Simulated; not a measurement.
Computed with DFT PBE, scalar-relativistic, plane waves, PAW. Settings: cutoff 420 eV, Γ-centred meshes spaced at most about 0.3 Å⁻¹, and about 0.25 Å⁻¹ or finer for metals (2π included), Gaussian smearing. No spin polarisation in the final relaxations.

All energies are static (0 K, no zero-point motion).

Two forms of Si2Se were relaxed alike.

A.

```xyz
6
Lattice="5.6562 0.0000 0.0000 0.0000 5.6562 0.0000 0.0000 0.0000 5.6562" Properties=species:S:1:pos:R:3 pbc="T T T"
Si    4.2421    4.2421    4.2421
Si    1.4140    1.4140    4.2421
Si    1.4140    4.2421    1.4140
Si    4.2421    1.4140    1.4140
Se    0.0000    0.0000    0.0000
Se    2.8281    2.8281    2.8281
```

B.

```xyz
6
Lattice="3.4850 -1.8614 0.0000 3.4850 1.8614 0.0000 -2.4921 0.0000 9.5871" Properties=species:S:1:pos:R:3 pbc="T T T"
Si    1.1550    0.0000    4.2541
Si   -0.1519    0.0000    9.2052
Si    3.3229    0.0000    5.3329
Si    4.6298    0.0000    0.3819
Se    5.3909    0.0000    2.6268
Se   -0.9129    0.0000    6.9603
```

**Question.** Which form is favoured at zero pressure, and by what margin per atom?

**Answer.** B is lower, by 1.21 eV/atom. A has the cuprite type, space group Pn-3m (No. 224), 30.2 Å³/atom and no gap on its mesh; B has space group C2/m (No. 12), 20.7 Å³/atom and no gap. Counting Se atoms around Si (those within 1.25 times the shortest such distance or 1.15 times the sum of covalent radii; a plus sign parts nearer from farther groups; a slash parts the counts of unlike sites), A has Si 2 and B has Si 1/2+1. B holds Si–Si nets (shortest 2.34 Å); in A the shortest Si–Si distance is 4.00 Å. The denser one is the lower, and pressure would at first widen the difference. Even the lower one lies +0.05 eV/atom against the reference forms of the elements (uncorrected), so neither is stable at this level. Both come from invented guesses.

A magnetic state wasn't ruled out in cells without spin, among them Pn-3m. Cells relaxed within their symmetry can be saddle points.

Time and hardware: of two of the runs behind this (PBE cell relaxation; inputs of 6 atoms), the shorter took 18 s of wall time and the longer 82 s, on one thread of Intel Xeon 6975P-C (Granite Rapids). Launch command: `dft run input.yaml --threads 1 --pin off --max-ram 2560MiB --backend cpu --events-out ev --progress --plain --runs-dir out`. The hosts were shared, so the times are rough. The program was a development build.
